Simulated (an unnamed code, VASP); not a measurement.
## TiCo2 in VASP and in the unnamed code

Contents of INCAR:

```
ALGO = Fast
EDIFF = 1E-6
ENCUT = 520
GGA = PE
ISIF = 2
ISMEAR = 0
LASPH = T
LCHARG = T
LELF = T
LREAL = F
LVHAR = T
LWAVE = F
NBANDS = 22
NELM = 80
PREC = Accurate
SIGMA = 0.1
```

File KPOINTS:

```
k-points
0
Gamma
  12 12 16
```

The input POSCAR:

```
TiCo2
1.0
    3.9349253187      0.0000000000      0.0000000000
   -1.9674626593      3.4077452880      0.0000000000
    0.0000000000      0.0000000000      2.8015197662
Ti Co
1 2
Direct
    0.0000000000      0.0000000000      0.0000000000
    0.3333333333      0.6666666667      0.5000000000
    0.6666666667      0.3333333333      0.5000000000
```

Input for the unnamed code:

```yaml
crystal:
  lattice:
    - [3.9349253187, 0.0, 0.0]
    - [-1.9674626593, 3.407745288, 0.0]
    - [0.0, 0.0, 2.8015197662]
  atoms:
    - { symbol: Ti, position: [0.0, 0.0, 0.0] }
    - { symbol: Co, position: [0.3333333333, 0.6666666667, 0.5] }
    - { symbol: Co, position: [0.6666666667, 0.3333333333, 0.5] }
basis:
  ecutwfc: 420
kpoints:
  mp_grid: { grid: [12, 12, 16] }
  band_path:
    path:
      - [[0.0, 0.0, 0.0], [0.5, 0.0, 0.0], [0.33333333, 0.33333333, 0.0], [0.0, 0.0, 0.0], [0.0, 0.0, 0.5], [0.5, 0.0, 0.5], [0.33333333, 0.33333333, 0.5], [0.0, 0.0, 0.5]]
      - [[0.5, 0.0, 0.5], [0.5, 0.0, 0.0]]
      - [[0.33333333, 0.33333333, 0.5], [0.33333333, 0.33333333, 0.0]]
    npoints: 14
hamiltonian:
  xc: pbe
scf:
  occupations: { method: gaussian, width: 0.1 }
  n_extra_bands: 7
output:
  forces: true
  stress: true
  eigenvalues: true
  populations: true
  dos: { projected: true, de: 0.02, nscf_kmesh: { grid: [15, 15, 20] } }
  bader: true
  write_density: true
  write_potential: true
  elf: true
  volumetric_format: npy
```

The cell was built by a generator and needn't be a form met in nature.

Alike in both runs: task single point; functional PBE; k mesh 12 × 12 × 16; occupations gaussian, width 0.1 eV; no spin polarisation.

|  | VASP | unnamed code |
| --- | --- | --- |
| version | VASP 6.6.1 | unnamed code |
| potentials or method | VASP PAW PBE potentials, release 64 (Ti_sv, Co) | scalar-relativistic, plane waves, PAW |
| plane-wave cutoff (eV) | 520 | 420 |
| valence electrons in the cell | 30 | 46 |

|  | VASP | unnamed code | unnamed code less VASP |
| --- | --- | --- | --- |
| gap on the k mesh at the Fermi level (eV) | none | none | - |
| pressure (GPa) | -0.6 | 0.0 | +0.64 |
| largest component of the traceless stress (GPa) | 0.36 | 0.02 | -0.341 |

A gap of «none» marks a metal or a gap that the smearing closes. The two sets of potentials don't hold the same shells in valence.

Spin polarisation is off, so any magnetic state and its effect on volume and gap are missing.

How long it took:

|  | VASP | unnamed code |
| --- | --- | --- |
| wall time | not given | 7.8 s |
| run on | 1 core | 4 threads |
| processor | Intel Xeon Platinum 8259CL (Skylake/Cascade Lake) | Intel Xeon Platinum 8488C (Sapphire Rapids) |
| launch command | `mpirun -np 1 vasp_std > vasp.out` | `dft run input.yaml --threads 4 --pin off --max-ram 8192MiB --backend cpu --events-out ev --progress --plain --runs-dir out` |

Each run was timed once on a shared host, so it is rough. A time includes anything else that the run computed. The unnamed code was a development build. These times show the scale of the cost.
